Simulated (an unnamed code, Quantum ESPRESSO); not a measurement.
# 2H-MoTe2, 1 layer in a field-effect set-up, part 2 of 7

Aim: where the induced charge goes and how the bands change when 2H-MoTe2, 1 layer is doped by a gate.

Quantum ESPRESSO 7.5; plane-wave DFT, PBE, PseudoDojo fully relativistic norm-conserving pseudopotentials; geometry by the unnamed code with PAW datasets.

So far: Set-up; Relaxation with the unnamed code.

## 3. SCF with pw.x: neutral sheet, no gate

The neutral sheet is the reference for densities and bands.

Level of this step: plane-wave DFT, PBE, PseudoDojo fully relativistic norm-conserving pseudopotentials (Quantum ESPRESSO 7.5).

g0.in reads:

```
&control
  prefix = 'g0'
  outdir = './out'
  pseudo_dir = './pseudo'
  calculation = 'scf'
  tprnfor = .true.
  tefield = .true.
  dipfield = .true.
/
&system
  ibrav = 0
  nat = 3
  ntyp = 2
  ecutwfc = 72
  ecutrho = 288
  occupations = 'smearing'
  smearing = 'fd'
  degauss = 0.002
  edir = 3
  emaxpos = 0.213032
  eopreg = 0.01
  eamp = 0.0
  nbnd = 58
  noncolin = .true.
  lspinorb = .true.
/
&electrons
  conv_thr = 1e-07
  mixing_beta = 0.4
  electron_maxstep = 120
  mixing_mode = 'local-TF'
/
ATOMIC_SPECIES
  Te  127.6000  Te.dojo-fr-pbe-0.4-standard.upf
  Mo  95.9500  Mo.dojo-fr-pbe-0.4-standard.upf
CELL_PARAMETERS angstrom
  3.55494921264795 0.00000000000000 -0.00000000000000
  -1.77747460632398 3.07867632731662 0.00000000000000
  -0.00000000000000 -0.00000000000000 25.77410263060000
ATOMIC_POSITIONS crystal
  Te  0.333333333333 0.666666666667 0.429852891555
  Mo  0.000000000000 -0.000000000000 0.499999994385
  Te  0.333333333333 0.666666666667 0.570147114060
K_POINTS automatic
  12 12 1 0 0 0
```

The run is started by

```
$ OMP_NUM_THREADS=1 mpirun -n 8 pw.x -nk 8 -in g0.in > g0.out
```

The program printed:

```text
Program PWSCF v.7.5 starts
[citation notice left out]

     Parallel version (MPI & OpenMP), running on       8 processor cores
     Number of MPI processes:                 8
     Threads/MPI process:                     1

     MPI processes distributed on     1 nodes
[...]
Current dimensions of program PWSCF are:
     Max number of different atomic species (ntypx) = 10
     Max number of k-points (npk) =  40000
     Max angular momentum in pseudopotentials (lmaxx) =  4
     Presently no symmetry can be used with electric field

     K-points division:     npool     =       8
     Subspace diagonalization in iterative solution of the eigenvalue problem:
     a serial algorithm will be used

     G-vector sticks info
     --------------------
     sticks:   dense  smooth     PW     G-vecs:    dense   smooth      PW
     Sum         889     889    283               156743   156743   26841

     Using Slab Decomposition

     bravais-lattice index     =            0
     lattice parameter (alat)  =       6.7179  a.u.
     unit-cell volume          =    1903.6083 (a.u.)^3
     number of atoms/cell      =            3
     number of atomic types    =            2
     number of electrons       =        46.00
     number of Kohn-Sham states=           58
     kinetic-energy cutoff     =      72.0000  Ry
     charge density cutoff     =     288.0000  Ry
     scf convergence threshold =      1.0E-07
     mixing beta               =       0.4000
     number of iterations used =            8  local-TF  mixing
     Exchange-correlation= PBE
                           (   1   4   3   4   0   0   0)
     Non magnetic calculation with spin-orbit

     celldm(1)=   6.717880  celldm(2)=   0.000000  celldm(3)=   0.000000
     celldm(4)=   0.000000  celldm(5)=   0.000000  celldm(6)=   0.000000

     crystal axes: (cart. coord. in units of alat)
               a(1) = (   1.000000   0.000000  -0.000000 )
               a(2) = (  -0.500000   0.866025   0.000000 )
               a(3) = (  -0.000000  -0.000000   7.250203 )

     reciprocal axes: (cart. coord. in units 2 pi/alat)
               b(1) = (  1.000000  0.577350  0.000000 )
               b(2) = (  0.000000  1.154701  0.000000 )
               b(3) = (  0.000000  0.000000  0.137927 )

     PseudoPot. # 1 for Te read from file:
     ./pseudo/Te.dojo-fr-pbe-0.4-standard.upf
     Pseudo is Norm-conserving + core correction, Zval = 16.0
     Generated using ONCVPSP code by D. R. Hamann
     Using radial grid of 1324 points, 10 beta functions with:
                l(1) =   0
                l(2) =   0
                l(3) =   1
                l(4) =   1
                l(5) =   1
                l(6) =   1
                l(7) =   2
                l(8) =   2
                l(9) =   2
               l(10) =   2

     PseudoPot. # 2 for Mo read from file:
     ./pseudo/Mo.dojo-fr-pbe-0.4-standard.upf
     Pseudo is Norm-conserving + core correction, Zval = 14.0
     Generated using ONCVPSP code by D. R. Hamann
     Using radial grid of 1640 points, 10 beta functions with:
                l(1) =   0
                l(2) =   0
                l(3) =   1
                l(4) =   1
                l(5) =   1
                l(6) =   1
                l(7) =   2
                l(8) =   2
                l(9) =   2
               l(10) =   2

     atomic species   valence    mass     pseudopotential
     Te               16.00   127.60000     Te( 1.00)
     Mo               14.00    95.95000     Mo( 1.00)

     No symmetry found

   Cartesian axes

     site n.     atom                  positions (alat units)
         1        Te     tau(   1) = (  -0.0000000   0.5773503   3.1165206  )
         2        Mo     tau(   2) = (   0.0000000   0.0000000   3.6251013  )
         3        Te     tau(   3) = (  -0.0000000   0.5773503   4.1336822  )

     number of k points=    74  Fermi-Dirac smearing, width (Ry)=  0.0020
                       cart. coord. in units 2pi/alat
        k(    1) = (   0.0000000   0.0000000   0.0000000), wk =   0.0069444
        k(    2) = (   0.0000000   0.0962250   0.0000000), wk =   0.0138889
        k(    3) = (   0.0000000   0.1924501   0.0000000), wk =   0.0138889
        k(    4) = (   0.0000000   0.2886751   0.0000000), wk =   0.0138889
        k(    5) = (   0.0000000   0.3849002   0.0000000), wk =   0.0138889
        k(    6) = (   0.0000000   0.4811252   0.0000000), wk =   0.0138889
        k(    7) = (   0.0000000  -0.5773503   0.0000000), wk =   0.0069444
        k(    8) = (   0.0833333   0.0481125   0.0000000), wk =   0.0138889
        k(    9) = (   0.0833333   0.1443376   0.0000000), wk =   0.0138889
        k(   10) = (   0.0833333   0.2405626   0.0000000), wk =   0.0138889
[...]
k(   74) = (  -0.5000000  -0.8660254   0.0000000), wk =   0.0069444

     Dense  grid:   156743 G-vectors     FFT dimensions: (  40,  40, 270)

     Initial potential from superposition of free atoms

     starting charge      45.9981, renormalised to      46.0000

     negative rho (up, down):  1.198E-04 0.000E+00

     Adding external electric field

     Computed dipole along edir(3) :
        Dipole                0.0000 Ry au,          0.0000 Debye
        Dipole field          0.0000 Ry au,

        Potential amp.       -0.0000 Ry
        Total length         48.2189 bohr

     Starting wfcs are   56 randomized atomic wfcs +    2 random wfcs

     Self-consistent Calculation

     iteration #  1     ecut=    72.00 Ry     beta= 0.40
     Davidson diagonalization with overlap
     ethr =  1.00E-02,  avg # of iterations =  4.6

     Threshold (ethr) on eigenvalues was too large:
     Diagonalizing with lowered threshold

     Davidson diagonalization with overlap
     ethr =  3.65E-04,  avg # of iterations =  3.5

     negative rho (up, down):  5.217E-08 0.000E+00

     Adding external electric field

     Computed dipole along edir(3) :
        Dipole               -0.0185 Ry au,         -0.0469 Debye
        Dipole field         -0.0001 Ry au,

        Potential amp.        0.0118 Ry
        Total length         48.2189 bohr

     total energy              =    -559.85354395 Ry
     estimated scf accuracy    <       0.17751606 Ry

     iteration #  2     ecut=    72.00 Ry     beta= 0.40
[...]
negative rho (up, down):  1.203E-03 0.000E+00

[...]
Dipole               -0.0255 Ry au,         -0.0647 Debye
[...]
total energy              =    -559.84253845 Ry
     estimated scf accuracy    <       0.00008321 Ry

     iteration # 12     ecut=    72.00 Ry     beta= 0.40
[...]
negative rho (up, down):  1.348E-03 0.000E+00

[...]
Dipole               -0.0120 Ry au,         -0.0306 Debye
[...]
total energy              =    -559.84254008 Ry
     estimated scf accuracy    <       0.00004709 Ry

     iteration # 13     ecut=    72.00 Ry     beta= 0.40
[...]
negative rho (up, down):  7.994E-04 0.000E+00

[...]
Dipole               -0.0027 Ry au,         -0.0068 Debye
[...]
total energy              =    -559.84253578 Ry
     estimated scf accuracy    <       0.00001374 Ry

     iteration # 14     ecut=    72.00 Ry     beta= 0.40
[...]
negative rho (up, down):  6.755E-04 0.000E+00

[...]
Dipole               -0.0017 Ry au,         -0.0042 Debye
[...]
total energy              =    -559.84253588 Ry
     estimated scf accuracy    <       0.00000528 Ry

     iteration # 15     ecut=    72.00 Ry     beta= 0.40
[...]
negative rho (up, down):  1.515E-04 0.000E+00

[...]
Dipole               -0.0000 Ry au,         -0.0000 Debye
[...]
total energy              =    -559.84253604 Ry
     estimated scf accuracy    <       0.00000140 Ry

     iteration # 16     ecut=    72.00 Ry     beta= 0.40
[...]
negative rho (up, down):  8.745E-05 0.000E+00

[...]
Dipole                0.0000 Ry au,          0.0001 Debye
[...]
total energy              =    -559.84253611 Ry
     estimated scf accuracy    <       0.00000020 Ry

     iteration # 17     ecut=    72.00 Ry     beta= 0.40
[...]
Dipole               -0.0002 Ry au,         -0.0005 Debye
[...]
End of self-consistent calculation

          k = 0.0000 0.0000 0.0000 ( 19553 PWs)   bands (ev):

   -60.8969 -60.8969 -37.5750 -37.5750 -37.5714 -37.5714 -37.5261 -37.5261
   -37.5188 -37.5188 -36.7080 -36.7080 -36.1198 -36.1198 -36.1072 -36.1072
   -36.0827 -36.0827 -36.0709 -36.0709 -36.0528 -36.0528 -36.0395 -36.0395
   -34.2302 -34.2302 -34.1433 -34.1433 -12.7597 -12.7597 -11.8199 -11.8199
    -5.1547  -5.1547  -2.1737  -2.1737  -1.8428  -1.8428  -1.7169  -1.7169
    -1.2747  -1.2747  -0.9714  -0.9714  -0.6229  -0.6229   2.4801   2.4801
     2.7811   2.7811   3.1304   3.1304   3.3826   3.3826   3.9549   3.9549
     4.2397   4.2399

          k = 0.0000 0.0962 0.0000 ( 19533 PWs)   bands (ev):

   -60.8963 -60.8963 -37.5745 -37.5745 -37.5713 -37.5713 -37.5257 -37.5257
   -37.5191 -37.5191 -36.7119 -36.7119 -36.1199 -36.1196 -36.1077 -36.1074
   -36.0816 -36.0816 -36.0701 -36.0701 -36.0525 -36.0522 -36.0385 -36.0381
   -34.2298 -34.2298 -34.1487 -34.1487 -12.6663 -12.6663 -11.7551 -11.7551
    -5.0527  -5.0527  -2.3137  -2.3137  -1.9935  -1.9935  -1.7582  -1.7582
    -1.3127  -1.3127  -0.9663  -0.9663  -0.6308  -0.6308   2.2920   2.2920
     2.4211   2.4212   2.9898   2.9898   3.0320   3.0320   4.1234   4.1249
     4.3525   4.3544

          k = 0.0000 0.1925 0.0000 ( 19614 PWs)   bands (ev):

   -60.8949 -60.8949 -37.5732 -37.5732 -37.5709 -37.5709 -37.5246 -37.5245
   -37.5197 -37.5197 -36.7223 -36.7223 -36.1198 -36.1193 -36.1079 -36.1074
   -36.0801 -36.0801 -36.0680 -36.0679 -36.0515 -36.0508 -36.0350 -36.0345
   -34.2296 -34.2296 -34.1628 -34.1628 -12.3952 -12.3952 -11.5674 -11.5674
    -4.7721  -4.7721  -2.7543  -2.7543  -2.4958  -2.4958  -1.6126  -1.6126
    -1.5588  -1.5588  -1.0301  -1.0301  -0.7156  -0.7156   1.6908   1.6908
     1.9113   1.9113   2.4535   2.4535   3.0991   3.0991   4.4367   4.4380
     4.6828   4.6844

          k = 0.0000 0.2887 0.0000 ( 19628 PWs)   bands (ev):

   -60.8929 -60.8929 -37.5715 -37.5715 -37.5703 -37.5702 -37.5231 -37.5230
   -37.5204 -37.5203 -36.7365 -36.7365 -36.1187 -36.1181 -36.1074 -36.1068
   -36.0798 -36.0797 -36.0651 -36.0650 -36.0500 -36.0493 -36.0300 -36.0295
   -34.2323 -34.2323 -34.1784 -34.1784 -11.9771 -11.9771 -11.2799 -11.2799
    -4.4362  -4.4362  -3.4398  -3.4398  -3.1310  -3.1310  -1.9178  -1.9178
    -1.4929  -1.4928  -1.1503  -1.1503  -0.9510  -0.9510   1.2728   1.2728
     1.8659   1.8659   2.0369   2.0369   3.2444   3.2444   4.8805   4.8812
     5.2071   5.2081

          k = 0.0000 0.3849 0.0000 ( 19624 PWs)   bands (ev):

   -60.8910 -60.8910 -37.5704 -37.5703 -37.5693 -37.5692 -37.5225 -37.5224
   -37.5200 -37.5199 -36.7506 -36.7506 -36.1166 -36.1160 -36.1067 -36.1062
   -36.0801 -36.0801 -36.0627 -36.0625 -36.0486 -36.0480 -36.0251 -36.0247
   -34.2409 -34.2409 -34.1877 -34.1877 -11.4776 -11.4776 -10.9432 -10.9432
    -4.6458  -4.6458  -3.9330  -3.9330  -3.6550  -3.6550  -2.2191  -2.2191
    -1.7068  -1.7068  -1.1654  -1.1654  -0.8561  -0.8561   1.2482   1.2482
     1.4970   1.4970   2.4100   2.4100   3.3421   3.3421   5.2853   5.2854
     5.5962   5.5969

          k = 0.0000 0.4811 0.0000 ( 19656 PWs)   bands (ev):

   -60.8895 -60.8895 -37.5700 -37.5699 -37.5681 -37.5681 -37.5228 -37.5228
   -37.5189 -37.5188 -36.7609 -36.7609 -36.1142 -36.1138 -36.1065 -36.1061
   -36.0806 -36.0806 -36.0610 -36.0609 -36.0475 -36.0472 -36.0216 -36.0214
   -34.2512 -34.2512 -34.1904 -34.1904 -11.0276 -11.0276 -10.6509 -10.6509
    -5.3028  -5.3028  -4.5158  -4.5158  -3.5567  -3.5567  -2.4228  -2.4228
    -1.8415  -1.8415  -1.0692  -1.0692  -0.6076  -0.6076   1.2446   1.2446
     1.4031   1.4031   2.8476   2.8476   3.3883   3.3883   4.2555   4.2555
     5.7844   5.7845

[...]
the Fermi energy is     0.3652 ev

!    total energy              =    -559.84253579 Ry
     estimated scf accuracy    <       0.00000004 Ry
     smearing contrib. (-TS)   =      -0.00000000 Ry
     internal energy E=F+TS    =    -559.84253579 Ry

     The total energy is F=E-TS. E is the sum of the following terms:
     one-electron contribution =   -3613.12755976 Ry
     hartree contribution      =    1805.26201185 Ry
     xc contribution           =    -119.11877645 Ry
     ewald contribution        =    1367.14178857 Ry
     electric field correction =       0.00000000 Ry

     convergence has been achieved in  17 iterations

     Forces acting on atoms (cartesian axes, Ry/au):

     atom    1 type  1   force =     0.00000010   -0.00000008   -0.00342250
     atom    2 type  2   force =    -0.00000005    0.00000008    0.00001989
     atom    3 type  1   force =    -0.00000005   -0.00000000    0.00340260

     Total force =     0.004826     Total SCF correction =     0.000391

[...]
=------------------------------------------------------------------------------=
   JOB DONE.
=------------------------------------------------------------------------------=
[key lines of the parts left out:]
Dipole field         -0.0000 Ry au,
```

Read from the output:

```
free energy             : -7617.0457 eV
Fermi energy            : 0.3652 eV
dipole along the normal : -1.04e-4 e·Å
```

The run needed 17 iterations to bring the estimated error under 1e-07 Ry.

## 4. Valence density

plot_num = 0 writes the valence density.

g0.rho.in reads:

```
&inputpp
  prefix = 'g0'
  outdir = './out'
  filplot = 'g0.rho.dat'
  plot_num = 0
/
```

The run is started by

```
$ OMP_NUM_THREADS=1 mpirun -n 8 pp.x -in g0.rho.in > g0.rho.out
```

The program printed:

```text
[banner, memory and clock lines left out]
Program POST-PROC v.7.5 starts

          URL

     ./out/g0.save/

     IMPORTANT: XC functional enforced from input :
     Exchange-correlation= PBE
                           (   1   4   3   4   0   0   0)
     Any further DFT definition will be discarded
     Please, verify this is what you really want

     Adding external electric field

     Computed dipole along edir(3) :
        Dipole               -0.0002 Ry au,         -0.0005 Debye
        Dipole field         -0.0000 Ry au,

        Potential amp.        0.0001 Ry
        Total length         48.2189 bohr

     Calling punch_plot, plot_num =   0
     Writing data to file  g0.rho.dat
     Message from routine chdens:
     namelist plot not found or invalid, exiting
```

Numbers from this step:

```
electrons by integration : 46.00 e
```

The valence density, planar mean oscillates, so the rows of the table below give means over windows of 1 Å about each position, cut where the curve ends. Its maxima inside the range that stand out by 2 % of the span (Å: e/Å³): 11.2: 1.19, 13.0: 0.970, 14.6: 1.19. Its minima: 11.9: 0.367, 13.8: 0.367.

Mean over planes. The valence density, planar mean by z; means over each step:

| z (Å) | valence density, planar mean (e/Å³) |
| --- | --- |
| 7 | 4.7e-5 |
| 8 | 7.2e-4 |
| 9 | 0.0117 |
| 10 | 0.157 |
| 11 | 1.04 |
| 12 | 0.531 |
| 13 | 0.886 |
| 14 | 0.615 |
| 15 | 0.870 |
| 16 | 0.0895 |
| 17 | 0.00621 |
| 18 | 3.9e-4 |
| 19 | 2.5e-5 |

Valence density in the ca plane at fractional y = 0.667, with atoms of Te within 0.2 Å of it. It is the smooth field of the valence electrons, not physical close to the nuclei.

Ten steps, logarithmic in the rise over the least value, from '0' (0.00 × 1e0 e/Å³) to '9' (7.67 × 1e0 e/Å³), each cell a mean:
```
00000000000000000122222344332222100000000000
00000000000000000112222344322221100000000000
00000000000000001123333333333332110000000000
00000000000000012345544333334554321000000000
00000000000000012479974322347997431000000000
00000000000000013599995322359999531000000000
00000000000000013589985322358998531000000000
00000000000000012357754322345775421000000000
00000000000000001234433333333443210000000000
```
Columns run along c (16.0 Å, from fractional 0.15 to 0.78 of the cell), rows up along a (3.6 Å). Atoms in or near the plane, at fractional coordinates: Te at (0.43, 0.33), Te at (0.57, 0.33).

## 5. Potential by pp.x

The neutral sheet's potential is written as the reference.

g0.pot.in reads:

```
&inputpp
  prefix = 'g0'
  outdir = './out'
  filplot = 'g0.pot.dat'
  plot_num = 11
/
```

The run is started by

```
$ OMP_NUM_THREADS=1 mpirun -n 8 pp.x -in g0.pot.in > g0.pot.out
```

(Part 2 of 7 ends here.)

[Logs are printed without paths, hosts, clocks, repeated set-up lines and the standing remarks that a program may print on its own settings, such as how far it seeks lower states.]

[Hosts, paths, dates, database ids (printed as entryN), source tags and the programs' standing remarks are cut or masked in the printed files.]

[Maps of the electrostatic potential energy from the unnamed code leave out the sawtooth potential of an applied field or a dipole correction, so their vacuum need not be flat; planar profiles and work functions include it.]
